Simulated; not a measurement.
## Zn started on a Ga site in zincblende GaAs, 64 atoms, charge −1

All numbers come from an electronic-structure code (PAW, plane waves, no spin–orbit coupling) at the single k point (¼, ¼, ¼) without its symmetry partners. The atoms were relaxed with PBEsol in a fixed cell; other functionals are single points on those atoms unless said otherwise. The valence top and gap of the host come from its small cell on a dense mesh, with the band extrema sought between the mesh points, lined up by the mean potential, PBEsol gap 0.42 eV, r²SCAN gap 0.99 eV. The charge correction uses an assumed dielectric constant of 12.9.

Cell: a = 11.320 Å, b = 11.320 Å, c = 11.320 Å, α = 90.00°, β = 90.00°, γ = 90.00°.

Nearest atoms after relaxation, from the placed atom (for vacancies from the middle of the vacant sites): As at 2.42 Å, As at 2.42 Å, As at 2.42 Å, As at 2.43 Å.

Chemical potentials μ are those of reference phases of the elements at zero temperature by the same functional (the usual solids, diamond for C, grey Sn, and the molecules H2, N2, O2, F2, Cl2, Br2 and S8).

```tsv
functional	E(defect) − E(host) − Σ nμ + q·E_VBM (eV)	monopole (eV)	alignment (eV)	formation energy at E_F = VBM (eV)	moment (μB)	wall time, shared host
PBEsol	0.57	0.14	0.00	0.71	0 (no spin)	4.4 s on NVIDIA GB200 (relaxation)
```

Question: Estimate the formation energy and moment that r²SCAN gives on these atoms.

Answer: 0.82 eV at E_F = VBM (0.68 eV before the monopole term 0.14 eV and the alignment 0.00 eV), moment 0 (no spin).

Question: How does the monopole term follow by hand for this cubic cell?

Answer: q²·α·e²/(4πε₀)/(2εL) with the Madelung constant α = 2.837 and e²/4πε₀ = 14.40 eV·Å: 1 × 2.837 × 14.40 / (2 × 12.9 × 11.320) = 0.14 eV.

r²SCAN one-electron levels near the gap (the ten most localised at most), from the host's valence top, not corrected for the charge's images:

```csv
level (eV),spin,filling,atoms sharing it,element of the atom with most weight
-0.21,both,2.00,48.0,spread
-0.21,both,2.00,48.0,spread
```

All elements are taken at their own reference at once; growth conditions shift these energies, within the limits that competing phases set.

One k point and a cell of this size can leave errors of several tenths of an eV in such numbers.
